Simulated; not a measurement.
**Sc4As3: competing structures**

The calculation used an electronic-structure code, DFT PBE, scalar-relativistic, plane waves, PAW. Settings: cutoff 420 eV, Γ-centred meshes spaced at most about 0.3 Å⁻¹, and about 0.25 Å⁻¹ or finer for metals (2π included), Gaussian smearing. No spin polarisation.

Formation energies are uncorrected and refer to the elements' standard structures at the same level.

Temperature and zero-point effects are left out. Only the structures computed here compete, so a lower one can exist. The k mesh leaves some 4 meV/atom of noise in the energy of each metallic cell. The reference form of As is held partly by dispersion forces, which this level lacks.

Invented guesses were relaxed alike, and ends that match in structure were merged. ΔE counts from the first row. Coordination counts As atoms around Sc (those within 1.25 times the shortest such distance or 1.15 times the sum of covalent radii; a slash parts the counts of unlike sites). The ends were matched against large subsets of the Crystallography Open Database and the Materials Project, so a missing match doesn't prove that a structure is unreported.

| # | reached from | type and space group | atoms | Å³/atom | coordination | ΔE (meV/atom) | gap on mesh (eV) | in databases |
| --- | --- | --- | --- | --- | --- | --- | --- | --- |
| 1 | a cell proposed by chemical analogy | I-43d (No. 220) | 14 | 19.5 | Sc 6 | 0 | 0.00 | no match |
| 2 | Zr3S4 type (Cmmm) | Cmmm (No. 65) | 7 | 22.5 | Sc 4/5 | 89 | 0.00 | no match |
| 3 | a cell proposed by chemical analogy | I4/mmm (No. 139) | 7 | 22.5 | Sc 4/5 | 100 | 0.00 | no match |
| 4 | a cell proposed by chemical analogy | R-3m (No. 166) | 7 | 22.3 | Sc 3/6 | 105 | 0.00 | no match |
| 5 | random cell | Pm-3m (No. 221) | 7 | 22.5 | Sc 4/6 | 124 | 0.00 | no match |

The lowest: Space group I-43d (No. 220), cubic, a = 8.178 Å. Around Sc lie 3 As at 2.71 Å, 3 As at 2.95 Å and 3 Sc at 3.16 Å; around As lie 4 Sc at 2.71 Å and 4 Sc at 2.95 Å. Its energy over the elements is −1.21 eV/atom. A negative formation energy is needed for stability but isn't enough: competing phases decide. An observed structure of this formula, if there is one, may be missing.

```
Sc As
1.0
    -4.08910    4.08910    4.08910
     4.08910   -4.08910    4.08910
     4.08910    4.08910   -4.08910
Sc As
8 6
Direct
  0.50000 0.00000 0.36042
  0.63958 0.63958 0.63958
  0.00000 0.36042 0.50000
  0.36042 0.50000 0.00000
  0.86042 0.50000 0.00000
  0.50000 0.00000 0.86042
  0.00000 0.86042 0.50000
  0.13958 0.13958 0.13958
  0.37500 0.25000 0.62500
  0.62500 0.37500 0.25000
  0.25000 0.62500 0.37500
  0.75000 0.87500 0.12500
  0.12500 0.75000 0.87500
  0.87500 0.12500 0.75000
```

The second: Space group Cmmm (No. 65), orthorhombic, a = 7.608 Å, b = 10.764 Å, c = 3.841 Å. Around Sc on a site of symmetry 2mm lie 4 As at 2.69–2.70 Å; Sc on a site of symmetry m2m has 5 As at 2.68–2.70 Å; As on a site of symmetry 2/m is surrounded by 6 Sc at 2.69–2.70 Å; As on a site of symmetry mmm is surrounded by 6 Sc at 2.68–2.70 Å. Counting As atoms around Sc, the first has Sc 6 and the second has Sc 4/5. Cells relaxed within their symmetry can be saddle points. Some structure types and database cells were kept out of the candidates from the start, so a known form may be missing.
